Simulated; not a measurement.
Input

```yaml
crystal:
  lattice:
    - [1.9130066146, -5.5791353411, 0.0]
    - [1.9130066146, 5.5791353411, 0.0]
    - [0.0, 0.0, 4.3976010786]
  atoms:
    - { symbol: As, position: [0.1119198591, 0.8880801409, 0.9443940612] }
    - { symbol: As, position: [0.6119198591, 0.3880801409, 0.5556059388] }
    - { symbol: As, position: [0.8880801409, 0.1119198591, 0.0556059388] }
    - { symbol: As, position: [0.3880801409, 0.6119198591, 0.4443940612] }
hamiltonian:
  xc: pbesol
  pseudopotentials:
    kind: paw
    paw:
      As: "pseudopotentials/As.paw"
basis:
  ecutwfc: 420
  fft_grid_basis: typed
kpoints:
  mp_grid: { grid: [10, 10, 8], shift: [0, 0, 0] }
magnetization:
  spin_polarized: false
scf:
  occupations: { method: fermi_dirac, width: 0.1 }
  lower_state_search: "off"
output:
  stress: true
```

Terminal output

```
Warning: the record states the generating functional pbe (its physics header spells it `PBE`), which answers neither for hamiltonian.xc's functional nor for the pbesol family's — results may be inconsistent (PPs are generated against a specific XC)
Engine: dft, x86_64-unknown-linux-gnu
Pseudopotentials: kind: paw
Pseudopotential: As, paw, valence charge 15, recommended cutoff 420 eV (normal) 
Functional definition: PBEsol
  exchange = pbesol_x
  correlation = pbesol_c
Crystal: 4 atoms, lattice volume = 93.871 Å³
Basis set: ecut = 420 eV, 1819 PW (Γ)
Bands: 35, of which v1, the nominal top of the filled ones, is band 30 counted from 1 (29 counted from 0)
Symmetry: 8 space group operations
Space group: Cmce (ITA 64), of the structure as read, at distance tolerance 4.5e-5 Å
k-points: 155 of 800
Non-local potential: As, projectors of the file, l = 0: 2, l = 1: 2, l = 2: 3, l = 3: 1
PAW form: soft (Blöchl's): semilocal exchange-correlation on the pseudo side does not see the compensation charge
PAW frozen core: As, regenerated for the run's functional, and the local potential with it (the file was generated under x = pbe(κ = 0.804, μ = 0.2195149727645171), c = pbe(β = 0.06672455060314922))
PAW one-centre angular grid: As, 590 points (default); XC on 64 Gauss nodes
Initial density: superposition of atomic densities (neutral atoms: chi_scale 0, normalization atom), corrected by the library's trained network
Initial wavefunctions: pseudopotential atomic-orbital guess
Functional: x = pbesol(κ = 0.804, μ = 0.12345679012345678), c = pbesol(β = 0.046)
SCF iter   1: F=—  HF=-19251.817428 eV  |F-HF|=—  |Δ(HF+E_count)|=         —  Δρ=2.16e-3  dr2=5.03e-3  ethr=1.77e-3  ⟨swp⟩=5.9  Hψ=20433  notcnv=0
SCF iter   2: F=—  HF=-19251.815916 eV  |F-HF|=—  |Δ(HF+E_count)|=   1.51e-3  Δρ=1.38e-3  dr2=2.35e-3  ethr=8.38e-6  ⟨swp⟩=2.3  Hψ=11311  notcnv=0
SCF iter   3: F=—  HF=-19251.815764 eV  |F-HF|=—  |Δ(HF+E_count)|=   1.51e-4  Δρ=3.67e-4  dr2=2.57e-4  ethr=3.92e-6  ⟨swp⟩=2.0  Hψ=6421  notcnv=0
SCF iter   4: F=—  HF=-19251.815757 eV  |F-HF|=—  |Δ(HF+E_count)|=   6.87e-6  Δρ=1.16e-4  dr2=2.26e-5  ethr=4.29e-7  ⟨swp⟩=3.0  Hψ=10132  notcnv=0
SCF iter   5: F=—  HF=-19251.815758 eV  |F-HF|=—  |Δ(HF+E_count)|=   9.91e-7  Δρ=6.29e-5  dr2=4.57e-6  ethr=3.77e-8  ⟨swp⟩=2.0  Hψ=10077  notcnv=0
SCF iter   6: F=—  HF=-19251.815752 eV  |F-HF|=—  |Δ(HF+E_count)|=   6.74e-6  Δρ=2.03e-5  dr2=1.15e-6  ethr=7.62e-9  ⟨swp⟩=2.0  Hψ=10076  notcnv=0
SCF iter   7: F=—  HF=-19251.815752 eV  |F-HF|=—  |Δ(HF+E_count)|=   7.51e-8  Δρ=6.83e-6  dr2=1.47e-7  ethr=1.92e-9  ⟨swp⟩=2.0  Hψ=6435  notcnv=0
SCF iter   8: F=-19251.815752 eV  HF=-19251.815752 eV  |F-HF|=3.36e-9  |Δ(HF+E_count)|=   1.60e-8  Δρ=1.79e-6  dr2=7.71e-9  ethr=1.67e-10  ⟨swp⟩=4.0  Hψ=16372  notcnv=0
SCF 1 converged in 8 iterations: F = -19251.815752 eV  dr2 = 7.71e-9
SCF converged after 8 iterations
Free energy (F): -19251.815752 eV
Harris-Foulkes:  -19251.815752 eV  (|F-HF|=3.36e-9)
Internal energy: -19251.801693 eV  (E = F + TS)
E sigma→0 (E₀):  -19251.808722 eV
Entropy (-TS):   -0.014059 eV (-3.515 meV/atom)
Fermi energy:    9.011291 eV
--- Per-component energies (eV) ---
  E_band       = -1012.594710
  E_kinetic    = 406.118837
  E_local      = -7074.734962  (includes V_loc(G=0)·N_el)
  E_nonlocal   = -2673.835703
  E_hartree    = 3857.848862
  E_xc         = -312.444231
  E_vxc        = -313.713198  (∫ρ·V_xc dr)
  E_paw        = -7169.665118  (= ΣΔE_a)
  E_vpaw       = 927.876030  (= ΣTr[D̂ρ^β])
  E_aug_tail   = 0.000033  (compensation charges beyond the density's cutoff)
  E_ewald      = -6288.955124
  E_core_change = 3.865715  (= ΣΔE_core)
  E_smearing   = -0.014059  (= −TS)
  E_closure    = 0.000000  (closes the sum)
  Σ components = -19251.815752   (vs F -19251.815752, Δ=0.00e0)
--- Stress (GPa, compression-positive) ---
       -5.393901       0.000000       0.000000
        0.000000      -4.692965       0.000000
        0.000000       0.000000      -4.482638
  P = ⅓ Tr σ = -4.8565 GPa (-48.565 kbar)
```

Time and hardware: the PBEsol equation of state behind this (4 atoms in its input) took 21 s (wall time) on 2 threads (processor not recorded). The program was a development build.
